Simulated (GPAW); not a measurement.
# CuO (P-6m2) in GPAW: convergence with k mesh

Aim: find how far k mesh must go before the results for CuO settle, at PBE. This setting moves, with any that are tied to it; all else stays.

All numbers are computed with GPAW 26.7.0; they aren't measurements. Logs are shortened: lines on timing, memory, paths and dates and some standing lists are left out, and cuts for length are marked. The log counts tension as positive stress, the text compression.

## 1. Starting point

Symmetry: P-6m2, No. 187, hexagonal system. The conventional cell has a = 2.836 Å, b = 2.836 Å, c = 2.768 Å, α = 90.00°, β = 90.00°, γ = 120.00°. Cu (site symmetry -6m2) is surrounded by 6 O at 2.14 Å. O (site symmetry -6m2) is surrounded by 6 Cu at 2.14 Å.

Measurements of this composition are mostly on another form, of space group No. 15.

## 2. With k mesh 3 × 3 × 2

run.py

```python
from ase.dft.bandgap import bandgap
from ase.io import read, write
from ase.units import GPa
from gpaw import GPAW, PW

atoms = read('CuO.xyz')

calc = GPAW(mode=PW(800),
            xc='PBE',
            kpts={'size': (3, 3, 2), 'gamma': True},
            occupations={'name': 'fermi-dirac', 'width': 0.05},
            nbands=19,
            convergence={'density': 1e-05, 'energy': 1e-05},
            maxiter=100,
            txt='gpaw.txt')
atoms.calc = calc
energy = atoms.get_potential_energy()
forces = atoms.get_forces()
stress = atoms.get_stress()
calc.write('gs.gpw')
write('result.traj', atoms)
print(f'Energy: {energy:.6f} eV')
print('Forces (eV/A):')
print(forces.round(4))
print('Stress (GPa):', (stress / GPa).round(3))
print('Fermi level:', round(calc.get_fermi_level(), 4), 'eV')
print(f'Gap: {bandgap(calc)[0]:.4f} eV, direct: {bandgap(calc, direct=True)[0]:.4f} eV')
```

CuO.xyz

```xyz
2
Lattice="2.8363251093 0.0000000000 0.0000000000 -1.4181625547 2.4563295981 0.0000000000 0.0000000000 0.0000000000 2.7681127800" Properties=species:S:1:pos:R:3 pbc="T T T"
Cu     0.0000000000      0.0000000000      0.0000000000
O      1.4181625548      0.8187765326      1.3840563900
```

Potentials or basis: GPAW PAW data sets (gpaw-data 1.2.1), pw.

Launch:

```
> OMP_NUM_THREADS=1 python run.py
```

Wall time 7 s (1 thread of Intel Xeon Platinum 8259CL at 2.50GHz (Skylake/Cascade Lake), shared host); peak memory 0.14 GiB.

Results:

| Property | Result |
| --- | --- |
| Free energy | -9.1089 eV |
| Pressure | 0.4 GPa |
| Band gap on the k mesh | none (metal or under the smearing width) |

## 3. With k mesh 4 × 4 × 3

run.py, as its differences from that of step 2:

```diff
@@ -9,3 +9,3 @@
             xc='PBE',
-            kpts={'size': (3, 3, 2), 'gamma': True},
+            kpts={'size': (4, 4, 3), 'gamma': True},
             occupations={'name': 'fermi-dirac', 'width': 0.05},
```

CuO.xyz is that of step 2.

Potentials or basis: GPAW PAW data sets (gpaw-data 1.2.1), pw.

Launch:

```
> OMP_NUM_THREADS=1 python run.py
```

It took 7.6 s on 1 thread of Intel Xeon Platinum 8259CL at 2.50GHz (Skylake/Cascade Lake), shared host; peak memory 0.14 GiB.

Results:

| Quantity | Value |
| --- | --- |
| Free energy | -9.2241 eV |
| Pressure | 1.3 GPa |
| Band gap on the k mesh | none (metal or under the smearing width) |

## 4. With k mesh 5 × 5 × 4

run.py, as its differences from that of step 3:

```diff
@@ -9,3 +9,3 @@
             xc='PBE',
-            kpts={'size': (4, 4, 3), 'gamma': True},
+            kpts={'size': (5, 5, 4), 'gamma': True},
             occupations={'name': 'fermi-dirac', 'width': 0.05},
```

CuO.xyz is that of step 3.

Launch:

```
> OMP_NUM_THREADS=1 python run.py
```

It took 8.2 s on 1 thread of Intel Xeon Platinum 8259CL at 2.50GHz (Skylake/Cascade Lake), shared host; peak memory 0.14 GiB.

What came out:

```yaml
Free_energy: -9.3056 eV
Pressure: 0.7 GPa
Band_gap_on_the_k_mesh: none (metal or under the smearing width)
```

## 5. With k mesh 6 × 6 × 5

run.py, as its differences from that of step 4:

```diff
@@ -9,3 +9,3 @@
             xc='PBE',
-            kpts={'size': (5, 5, 4), 'gamma': True},
+            kpts={'size': (6, 6, 5), 'gamma': True},
             occupations={'name': 'fermi-dirac', 'width': 0.05},
```

CuO.xyz is that of step 4.

Launch:

```
> OMP_NUM_THREADS=1 python run.py
```

Run time: 12 s. Hardware: 1 thread of Intel Xeon Platinum 8259CL at 2.50GHz (Skylake/Cascade Lake), shared host; peak memory 0.15 GiB.

The run converged. Its results:

* Free energy: -9.3227 eV
* Pressure: 0.4 GPa
* Band gap on the k mesh: none (metal or under the smearing width)

## 6. With k mesh 7 × 7 × 6

run.py, as its differences from that of step 5:

```diff
@@ -9,3 +9,3 @@
             xc='PBE',
-            kpts={'size': (6, 6, 5), 'gamma': True},
+            kpts={'size': (7, 7, 6), 'gamma': True},
             occupations={'name': 'fermi-dirac', 'width': 0.05},
```

CuO.xyz is that of step 5.

Potentials or basis: GPAW PAW data sets (gpaw-data 1.2.1), pw.

Launch:

```
> OMP_NUM_THREADS=1 python run.py
```

It took 14 s on 1 thread of Intel Xeon Platinum 8259CL at 2.50GHz (Skylake/Cascade Lake), shared host; peak memory 0.15 GiB.

The run converged. Its results:

```
Free energy            : -9.2974 eV
Pressure               : 0.7 GPa
Band gap on the k mesh : none (metal or under the smearing width)
```

## 7. With k mesh 8 × 8 × 7

run.py, as its differences from that of step 6:

```diff
@@ -9,3 +9,3 @@
             xc='PBE',
-            kpts={'size': (7, 7, 6), 'gamma': True},
+            kpts={'size': (8, 8, 7), 'gamma': True},
             occupations={'name': 'fermi-dirac', 'width': 0.05},
```

CuO.xyz is that of step 6.

Launch:

```
> OMP_NUM_THREADS=1 python run.py
```

Wall time 20 s (1 thread of Intel Xeon Platinum 8259CL at 2.50GHz (Skylake/Cascade Lake), shared host); peak memory 0.15 GiB.

Results (log left out):

| Property | Result |
| --- | --- |
| Free energy | -9.3000 eV |
| Pressure | 0.7 GPa |
| Band gap on the k mesh | none (metal or under the smearing width) |

## 8. With k mesh 10 × 10 × 9

run.py, as its differences from that of step 7:

```diff
@@ -9,3 +9,3 @@
             xc='PBE',
-            kpts={'size': (8, 8, 7), 'gamma': True},
+            kpts={'size': (10, 10, 9), 'gamma': True},
             occupations={'name': 'fermi-dirac', 'width': 0.05},
```

CuO.xyz is that of step 7.

Launch:

```
> OMP_NUM_THREADS=1 python run.py
```

Run time: 27 s. Hardware: 1 thread of Intel Xeon Platinum 8259CL at 2.50GHz (Skylake/Cascade Lake), shared host; peak memory 0.17 GiB.

Results (log left out):

| Item | Value |
| --- | --- |
| Free energy | -9.3041 eV |
| Pressure | 0.6 GPa |
| Band gap on the k mesh | none (metal or under the smearing width) |

## 9. With k mesh 12 × 12 × 10

run.py, as its differences from that of step 8:

```diff
@@ -9,3 +9,3 @@
             xc='PBE',
-            kpts={'size': (10, 10, 9), 'gamma': True},
+            kpts={'size': (12, 12, 10), 'gamma': True},
             occupations={'name': 'fermi-dirac', 'width': 0.05},
```

CuO.xyz is that of step 8.

Potentials or basis: GPAW PAW data sets (gpaw-data 1.2.1), pw.

Launch:

```
> OMP_NUM_THREADS=1 python run.py
```

It took 42 s on 1 thread of Intel Xeon Platinum 8259CL at 2.50GHz (Skylake/Cascade Lake), shared host; peak memory 0.19 GiB.

It converged, with:

| Quantity | Value |
| --- | --- |
| Free energy | -9.3037 eV |
| Pressure | 0.6 GPa |
| Band gap on the k mesh | none (metal or under the smearing width) |

## 10. With k mesh 14 × 14 × 13

run.py, as its differences from that of step 9:

```diff
@@ -9,3 +9,3 @@
             xc='PBE',
-            kpts={'size': (12, 12, 10), 'gamma': True},
+            kpts={'size': (14, 14, 13), 'gamma': True},
             occupations={'name': 'fermi-dirac', 'width': 0.05},
```

CuO.xyz is that of step 9.

Potentials or basis: GPAW PAW data sets (gpaw-data 1.2.1), pw.

Launch:

```
> OMP_NUM_THREADS=1 python run.py
```

gpaw.txt:

```text
__  _  _
 | _ |_)|_||  |
 |__||  | ||/\| - 26.7.0

Input parameters:
  mode=PW(ecut=800.0),
  convergence={'density': 1e-05, 'energy': 1e-05},
  kpts=MonkhorstPack(size=(14, 14, 13), gamma=True),
  maxiter=100,
  nbands=19,
  occupations=Occupations(name='fermi-dirac', width=0.05),
  xc=XC(name='PBE')

Diagonalizing LCAO Hamiltonian
Converting LCAO to pw mode

           O

       Cu

Atoms  # Å, Bohr magnetons
|   | symbol |        x |        y |        z |    initial magnetic moments |
|---|--------|----------|----------|----------|-----------------------------|
| 0 |     Cu | 0.000000 | 0.000000 | 0.000000 | ( 0.0000,  0.0000,  0.0000) |
| 1 |      O | 1.418163 | 0.818777 | 1.384056 | ( 0.0000,  0.0000,  0.0000) |

Unit cell  # Å
| periodic |         x |        y |        z |  lengths |     angles |
|----------|-----------|----------|----------|----------|------------|
|      yes |  2.836325 | 0.000000 | 0.000000 | 2.836325 |  90.000000 |
|      yes | -1.418163 | 2.456330 | 0.000000 | 2.836325 |  90.000000 |
|      yes |  0.000000 | 0.000000 | 2.768113 | 2.768113 | 120.000000 |

Number of symmetries: 12
Symmetry operations  # r_c * U_cc + t_c -> r_c
|    | kind |            matrix            |
|----|------|------------------------------|
|  0 |  σ   |  1, 1, 0,  0,-1, 0,  0, 0, 1 |
|  1 |  C2  |  1, 1, 0,  0,-1, 0,  0, 0,-1 |
|  2 |  E   |  1, 0, 0,  0, 1, 0,  0, 0, 1 |
|  3 |  σ   |  1, 0, 0,  0, 1, 0,  0, 0,-1 |
|  4 |  C3  |  0, 1, 0, -1,-1, 0,  0, 0, 1 |
|  5 |  S3  |  0, 1, 0, -1,-1, 0,  0, 0,-1 |
|  6 |  σ   |  0,-1, 0, -1, 0, 0,  0, 0, 1 |
|  7 |  C2  |  0,-1, 0, -1, 0, 0,  0, 0,-1 |
|  8 |  σ   | -1, 0, 0,  1, 1, 0,  0, 0, 1 |
|  9 |  C2  | -1, 0, 0,  1, 1, 0,  0, 0,-1 |
| 10 |  C3  | -1,-1, 0,  1, 0, 0,  0, 0, 1 |
| 11 |  S3  | -1,-1, 0,  1, 0, 0,  0, 0,-1 |

BZ-sampling:
  Number of BZ points: 2548
  Number of IBZ points: 168

  Monkhorst-Pack size: [14, 14, 13]
  Monkhorst-Pack shift: [0.03571428571428571, 0.03571428571428571, 0.0]

K-points  # in reciprocal-cell coordinates
|     |                                coordinates |     weight |
|-----|--------------------------------------------|------------|
[... 100 lines left out ...]
  Trust region scale: 1.0
  Backstep threshold: 4.0
  History deletion threshold: 6.0
  Fourier metric: weight=20.0, sigma=0.015

occupation numbers:
  Fermi-Dirac:
    width: 0.0500  # eV

poisson solver:
  ecut: 6400.0  # eV

xc functional:
  name: PBE with 2 nearest neighbor stencil

convergence criteria:
- Maximum integral of absolute [dens]ity change: 1e-05 electrons / valence electron
- Maximum [total energy] change in last 3 cyles: 1e-05 eV / valence electron
- Maximum integral of absolute [eigenst]ate change: 4e-08 eV^2 / valence electron
maximum number of iterations: 100

SCF iterations
|iter     | |      energy | eigst |  dens |
|---------|-|-------------|-------|-------|
|iter:   1| |  -12.279477 | -0.10 |       |
|iter:   2| |  -11.025391 | -2.16 | -0.89 |
|iter:   3| |   -9.353047 | -1.52 | -0.98 |
|iter:   4| |   -9.315373 | -3.31 | -1.57 |
|iter:   5| |   -9.305496 | -3.19 | -1.76 |
|iter:   6| |   -9.294112 | -3.72 | -2.02 |
|iter:   7| |   -9.293833 | -5.10 | -2.68 |
|iter:   8| |   -9.293817 | -6.34 | -3.28 |
|iter:   9| |   -9.293817c| -8.16c| -4.21 |
|iter:  10| |   -9.293817c| -7.94c| -4.79 |
|iter:  11| |   -9.293817c| -8.57c| -5.37c|

Converged in 11 steps
Energy contributions relative to reference atoms: (reference = -47062.304142)

Energy contributions:
  Kinetic:           0.205355
  Coulomb:          -2.636007
  Zero:              0.291490
  External:          0.000000
  Xc:               -7.143869
  Entropy:          -0.021573
  Spinorbit:         0.000000
  ----------------------------
  Free energy:      -9.304603
  Extrapolated:     -9.293817

dipole moment: (-2.580031, -5.550736, -5.950462)  # |e|*Ang

Fermi level: 6.614
Eigenvalues  # (at kpt = [0.000, 0.000, 0.000])
| band index |      eig [eV] | occ [0-2] |
|------------|---------------|-----------|
|          0 |       -12.594 |     2.000 |
|          1 |         3.048 |     2.000 |
|          2 |         3.048 |     2.000 |
|          3 |         3.417 |     2.000 |
|          4 |         4.002 |     2.000 |
|          5 |         4.874 |     2.000 |
[... 9 lines left out ...]
|         15 |        32.925 |     0.000 |
|         16 |        32.925 |     0.000 |
|        ... |               |           |
|         18 |        38.559 |     0.000 |

No gap
No difference between direct/indirect transitions

Forces  # eV/Ang
|        x |        y |       z |
|----------|----------|---------|
|  0.00000 | -0.00000 | 0.00000 |  # Cu   0
| -0.00000 | -0.00000 | 0.00000 |  # O    1

Stress tensor  # eV/Ang^3
|         x |         y |        z |
|-----------|-----------|----------|
| -0.024353 | -0.000000 | 0.000000 |
| -0.000000 | -0.024353 | 0.000000 |
|  0.000000 |  0.000000 | 0.037338 |

# Writing to gs.gpw (mode='')
```

stdout:

```text
Energy: -9.293817 eV
Forces (eV/A):
[[ 0. -0.  0.]
 [-0. -0.  0.]]
Stress (GPa): [-3.902 -3.902  5.982  0.     0.    -0.   ]
Fermi level: 6.6137 eV
Gap: 0.0000 eV, direct: 0.0000 eV
```

It took 83 s on 1 thread of Intel Xeon Platinum 8259CL at 2.50GHz (Skylake/Cascade Lake), shared host; peak memory 0.22 GiB.

Results:

```yaml
Free_energy: -9.3046 eV
Pressure: 0.6 GPa
Band_gap_on_the_k_mesh: none (metal or under the smearing width)
```

## 11. Summary

```csv
k mesh,"energy less the tightest run, at zero smearing (meV/atom)",pressure (GPa),SCF cycles,CPU time (s),peak memory (GiB)
3 × 3 × 2,96.59,0.40,11,7,0.14
4 × 4 × 3,45.90,1.30,11,7.5,0.14
5 × 5 × 4,0.84,0.73,11,8.2,0.14
6 × 6 × 5,-10.68,0.40,11,12,0.15
7 × 7 × 6,4.65,0.72,11,14,0.15
8 × 8 × 7,3.88,0.71,11,20,0.15
10 × 10 × 9,0.10,0.59,11,27,0.17
12 × 12 × 10,0.88,0.64,11,42,0.19
14 × 14 × 13,0.00,0.61,11,83,0.22
```

Against the tightest run, the energy stays within 1 meV/atom from 10 × 10 × 9 on; the pressure stays within 0.1 GPa from 10 × 10 × 9 on. Meshes of other sizes hit other points, so gaps and Fermi surfaces needn't settle smoothly. The tightest run that finished is the yardstick and may itself not be fully converged.

Caveats: with this Cu data set, volumes or pressures lay over 1.5 % or 2 GPa off other programs in two to four cells of ten; an odd number of electrons without spin polarisation forces a metal; a magnetic or distorted state may lie lower; the run has no spin polarisation; semilocal functionals often make such compounds metallic where correlation or magnetic order opens a gap, which also shifts bond lengths.
